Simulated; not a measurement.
Polymorphs of Hf2Sc3N

These are results of DFT PBE, scalar-relativistic, plane waves, PAW, not measurements. All cells share a 420 eV cutoff and Γ-centred k meshes spaced at most about 0.3 Å⁻¹ (about 0.25 or finer for metals, 2π included). No spin polarisation.

Energies over the elements count from the elements' standard structures at the same level (N₂ as a molecule), with no fitted energy shifts.

All energies are static (0 K, no zero-point motion). Only the structures computed here compete, so a lower one can exist. Spin–orbit coupling, which can matter for Hf, is left out.

Invented guesses were relaxed alike, and ends that match in structure were merged. ΔE counts from the first row. Coordination counts Hf or Sc atoms around N (for each partner element, those within 1.25 times its shortest distance or 1.15 times the sum of covalent radii, where it is the nearest in units of that sum or under 1.3; the shortest distance is added where it exceeds 1.18 times the sum of covalent radii). The ends were matched against large subsets of the Crystallography Open Database and the Materials Project, so a missing match doesn't prove that a structure is unreported.

```json
{"#": "1", "reached from": "random cell", "type and space group": "P4mm (No. 99)", "atoms": "6", "Å³/atom": "26.9", "coordination": "N 2", "ΔE (meV/atom)": "0", "gap on mesh (eV)": "0.00", "in databases": "no match"}
{"#": "2", "reached from": "random cell", "type and space group": "P6/mmm (No. 191)", "atoms": "6", "Å³/atom": "33.7", "coordination": "N 2", "ΔE (meV/atom)": "484", "gap on mesh (eV)": "0.00", "in databases": "no match"}
{"#": "3", "reached from": "LaAl2Ag3 type (Cmmm)", "type and space group": "Cmmm (No. 65)", "atoms": "6", "Å³/atom": "24.8", "coordination": "N 4", "ΔE (meV/atom)": "826", "gap on mesh (eV)": "0.00", "in databases": "no match"}
{"#": "4", "reached from": "NdB2Rh3 type (P6/mmm)", "type and space group": "P6/mmm (No. 191)", "atoms": "6", "Å³/atom": "23.7", "coordination": "N 6 from 3.2 Å", "ΔE (meV/atom)": "1042", "gap on mesh (eV)": "0.00", "in databases": "no match"}
```

The lowest: Space group P4mm (No. 99), tetragonal, a = 4.335 Å, c = 8.582 Å. Hf on its first site has 1 N at 1.88 Å, 4 Sc at 3.36 Å and 1 Sc at 3.84 Å; Hf on its second site is surrounded by 8 Sc at 3.07–3.16 Å and 4 N at 3.58 Å; around Sc on a site of symmetry 2mm lie 6 Sc at 3.07 Å, 2 Hf at 3.16 Å and 2 Hf at 3.36 Å; around Sc on a site of symmetry 4mm lie 1 N at 1.96 Å, 4 Hf at 3.07 Å and 4 Sc at 3.07 Å; around N lie 1 Hf at 1.88 Å, 1 Sc at 1.96 Å and 4 Hf at 3.58 Å. Its energy over the elements is +0.46 eV/atom. It can't be a ground state, since the elements alone are lower. An observed structure of this formula, if there is one, may be missing.

```
Hf Sc N
1.0
     4.33459    0.00000    0.00000
     0.00000    4.33459    0.00000
     0.00000    0.00000    8.58205
Hf Sc N
2 3 1
Direct
  0.00000 0.00000 0.82365
  0.50000 0.50000 0.39032
  0.50000 0.00000 0.12298
  0.00000 0.50000 0.12298
  0.00000 0.00000 0.37595
  0.00000 0.00000 0.60492
```

The second: Space group P6/mmm (No. 191), hexagonal, a = 5.110 Å, c = 8.953 Å. Hf is surrounded by 1 N at 1.89 Å, 1 Sc at 2.58 Å and 1 Hf at 3.78 Å; Sc on a site of symmetry -6m2 has 6 Sc at 2.95 Å; around Sc on a site of symmetry 6/mmm lie 2 Hf at 2.58 Å and 6 Sc at 2.95 Å; around N lie 2 Hf at 1.89 Å. Counting Hf or Sc atoms around N, the first and the second both have N 2. Cells relaxed within their symmetry can be saddle points. Some candidate types were left out of the draw beforehand, so a known form may be missing.
